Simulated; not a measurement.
## Polymorphs of Lu2SiF3

All numbers below come from DFT PBE, scalar-relativistic, plane waves, PAW. All cells share a 420 eV cutoff and Γ-centred k meshes spaced at most about 0.3 Å⁻¹ (about 0.25 or finer for metals, 2π included). No spin polarisation.

The zero of energy is the elements' standard structures at the same level (F₂ as a molecule); no fitted shifts are applied.

These are static total energies at zero pressure. Larger cells and other orderings weren't all tried, so the list isn't exhaustive. In P6/mmm at 15.2 Å³/atom, I4/mmm at 18.4 Å³/atom, P6/mmm at 25.0 Å³/atom, P4/mmm, I4/mmm at 21.2 Å³/atom an odd number of electrons in the primitive cell allows no gap without spin; a larger cell or a magnetic state could open one.

Invented guesses were relaxed alike, and ends that match in structure were merged. ΔE counts from the first row. Coordination counts F atoms around Lu and Si (those within 1.25 times the shortest such distance or 1.15 times the sum of covalent radii, 1.27 where that leaves under three; a plus sign parts nearer from farther groups; the shortest distance is added where it exceeds 1.18 times the sum of covalent radii). The ends were matched against large subsets of the Crystallography Open Database and the Materials Project, so a missing match doesn't prove that a structure is unreported.

| # | reached from | type and space group | atoms | Å³/atom | coordination | ΔE (meV/atom) | gap on mesh (eV) | in databases |
| --- | --- | --- | --- | --- | --- | --- | --- | --- |
| 1 | YbB2Ir3 type (P6/mmm) | P6/mmm (No. 191) | 6 | 15.2 | Lu 6, Si 12 from 3.2 Å | 0 | 0.00 | no match |
| 2 | random cell | I4/mmm (No. 139) | 6 | 18.4 | Lu 1+4, Si 12 from 3.3 Å | 265 | 0.00 | no match |
| 3 | random cell | P6/mmm (No. 191) | 6 | 25.0 | Lu 3, Si 12 from 4.0 Å | 376 | 0.00 | no match |
| 4 | Li3Tl2Cd type (P4/mmm) | P4/mmm (No. 123) | 6 | 17.1 | Lu 4, Si 8 from 3.4 Å | 477 | 0.00 | no match |
| 5 | random cell | I4/mmm (No. 139) | 6 | 21.2 | Lu 2+4, Si 2 | 836 | 0.00 | no match |

The lowest: Space group P6/mmm (No. 191), hexagonal, a = 5.418 Å, c = 3.580 Å. Around Lu lie 6 F at 2.38 Å, 3 Lu at 3.13 Å and 3 Si at 3.13 Å; around Si lie 6 Lu at 3.13 Å, 12 F at 3.25 Å and 2 Si at 3.58 Å; F is surrounded by 4 Lu at 2.38 Å, 4 F at 2.71 Å and 4 Si at 3.25 Å. Its energy over the elements is −2.29 eV/atom. It lies below the elements, which doesn't yet make it stable against other compounds or structures. An observed structure of this formula, if there is one, may be missing.

```xyz
6
Lattice="5.4177 0.0000 0.0000 -2.7089 4.6919 0.0000 0.0000 0.0000 3.5796" Properties=species:S:1:pos:R:3 pbc="T T T"
Lu    0.0000    3.1279    1.7898
Lu    2.7089    1.5640    1.7898
Si    0.0000    0.0000    1.7898
F     1.3544    2.3459    0.0000
F     2.7089    0.0000    0.0000
F    -1.3544    2.3459    0.0000
```

The second: Space group I4/mmm (No. 139), tetragonal, a = 4.694 Å, c = 10.042 Å. Lu has 1 F at 2.08 Å, 4 F at 2.39 Å and 1 Si at 2.94 Å; Si is surrounded by 2 Lu at 2.94 Å and 12 F at 3.32–3.44 Å; F on a site of symmetry -4m2 is surrounded by 4 Lu at 2.39 Å, 8 F at 3.32–3.44 Å and 4 Si at 3.44 Å; F on a site of symmetry 4/mmm is surrounded by 2 Lu at 2.08 Å and 4 Si at 3.32 Å. The shortest distance is 2.38 Å (Lu–F) in the first and 2.08 Å (Lu–F) in the second. Cells relaxed within their symmetry can be saddle points. Some structure types and database cells were kept out of the candidates from the start, so a known form may be missing.
